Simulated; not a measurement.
Input and command of a plane-wave DFT calculation:

```yaml
crystal:
  lattice:
    - [3.8799572728, 0.0, 0.0]
    - [-1.9399786363, 3.3601415638, 0.0]
    - [0.0, 0.0, 3.0631244706]
  atoms:
    - { symbol: Ru, position: [0.3333333333, 0.6666666667, 0.5] }
    - { symbol: Ru, position: [0.6666666667, 0.3333333333, 0.5] }
    - { symbol: Pt, position: [0.0, 0.0, 0.0] }
basis:
  ecutwfc: 420
kpoints:
  mp_grid: { grid: [6, 6, 6] }
hamiltonian:
  xc: pbe
scf:
  occupations: { method: gaussian, width: 0.1 }
  lower_state_search: "off"
output:
  forces: true
  stress: true
  eigenvalues: true
relax:
  adjacent_minimum: "off"
  f_tol: 0.04
  max_steps: 70
  cell: { stress_tol: 0.4 }
```

```bash
dft run input.yaml --threads 1 --pin off --max-ram 2560MiB --backend cpu --events-out ev --progress --plain --runs-dir out
```

Processor: Arm Neoverse V1, 1 thread, on a host shared with other jobs.

Problem. How long does it run, and how much memory does it take?

Solution. About 20 s on 1 thread of Arm Neoverse V1, with other jobs on the host, peak memory 0.34 GiB. It solves 30 bands at 28 k points (the mesh reduced by the symmetry that the task leaves, which can be less than the crystal's) with about 903 plane waves (on the last cell), in 55 SCF iterations over 9 ionic steps.
